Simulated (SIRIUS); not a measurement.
PtRh: equation of state with PBE

The system is PtRh.

```
Rh Pt
1.0
     0.00000    2.43486    2.43486
     2.43486    0.00000    2.43486
     2.43486    2.43486    0.00000
Rh Pt
1 1
Direct
  0.50000 0.50000 0.50000
  0.00000 0.00000 0.00000
```

The cell was built by a generator and needn't be a form met in nature.

| Item | Value |
| --- | --- |
| Program | SIRIUS 7.12.0 |
| Task | equation of state |
| Functional | PBE |
| Potentials or basis | all-electron FP-LAPW |
| Cutoff | 225 eV |
| Basis | apw+lo standard |
| k mesh | 9 × 9 × 9 |
| Occupations | fermi-dirac, width 0.05 eV |
| Spin | no spin polarisation |

- Equilibrium volume: outside the volumes run

Energy against volume, from the lowest point:
```csv
volume (Å³/atom),energy (meV/atom)
13.569,574.32
13.858,437.51
14.146,319.53
14.435,218.39
14.724,131.96
15.012,59.87
15.301,0.00
```

All runs of the series together: 20 min on 1 thread of Arm Neoverse N1 (shared host).

Caveat: the minimum lies near or beyond the end of the volumes run. Spin-orbit coupling is left out, which matters for the levels of Pt.
